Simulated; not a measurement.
Level of theory: DFT PBE, scalar-relativistic, plane waves, PAW. All cells share a 420 eV cutoff and Γ-centred k meshes spaced about 0.3 Å⁻¹ or finer (0.25 for metals, 2π included). No spin polarisation.

Temperature and zero-point effects are left out.

Two relaxed structures of ScAl3N3:

A.

```cif
data_structure
_symmetry_space_group_name_H-M 'I4mm'
_symmetry_Int_Tables_number 107
_cell_length_a 4.3437
_cell_length_b 4.3437
_cell_length_c 7.9518
_cell_angle_alpha 90.000
_cell_angle_beta 90.000
_cell_angle_gamma 90.000
_cell_volume 150.03
loop_
_atom_site_label
_atom_site_type_symbol
_atom_site_symmetry_multiplicity
_atom_site_Wyckoff_symbol
_atom_site_fract_x
_atom_site_fract_y
_atom_site_fract_z
_atom_site_occupancy
Sc1 Sc 2 a 0.50000 0.50000 0.19861 1
Al1 Al 4 b 0.00000 0.50000 0.46059 1
Al2 Al 2 a 0.00000 0.00000 0.21885 1
N1 N 2 a 0.50000 0.50000 0.47565 1
N2 N 4 b 0.00000 0.50000 0.21269 1
```

B.

```cif
data_structure
_symmetry_space_group_name_H-M 'Cm'
_symmetry_Int_Tables_number 8
_cell_length_a 10.3537
_cell_length_b 3.1973
_cell_length_c 5.7022
_cell_angle_alpha 90.000
_cell_angle_beta 100.042
_cell_angle_gamma 90.000
_cell_volume 185.87
loop_
_atom_site_label
_atom_site_type_symbol
_atom_site_symmetry_multiplicity
_atom_site_Wyckoff_symbol
_atom_site_fract_x
_atom_site_fract_y
_atom_site_fract_z
_atom_site_occupancy
Sc1 Sc 2 a 0.06042 0.00000 0.68318 1
Al1 Al 2 a 0.30113 0.00000 0.43114 1
Al2 Al 2 a 0.06543 0.50000 0.19529 1
Al3 Al 2 a 0.31878 0.50000 0.93711 1
N1 N 2 a 0.00221 0.00000 0.02111 1
N2 N 2 a 0.26548 0.00000 0.75972 1
N3 N 2 a 0.48655 0.00000 0.47246 1
```

**Question.** Which is lower in energy, and by how much?

**Answer.** B is lower, by 97 meV/atom. A has space group I4mm (No. 107), 10.7 Å³/atom and no gap on its mesh; B has space group Cm (No. 8), 13.3 Å³/atom and no gap. Counting N atoms around Al and Sc (those within 1.25 times the shortest such distance or 1.15 times the sum of covalent radii; a plus sign parts nearer from farther groups; a slash parts the counts of unlike sites), A has Sc 5, Al 4/1+4 and B has Sc 4, Al 2/3. The lower one is the more open, so pressure narrows the difference. Both come from trial cells of a structure search.

Trial moments fell under 0.15 μB along the way in I4mm and Cm; another start might hold them. Cells relaxed within their symmetry can be saddle points.

Wall times with 7 atoms in the input, where recorded: PBE single point (4 runs), 30 to 58 s each; PBE cell relaxation (2 runs), 2.2 to 5.4 min each. They ran on one thread of Arm Neoverse V1. Launch command: `dft run input.yaml --threads 1 --pin off --max-ram 2560MiB --backend cpu --events-out ev --progress --plain --runs-dir out`. Each time covers all that its run computed. The hosts were shared with other jobs. The program was a development build.
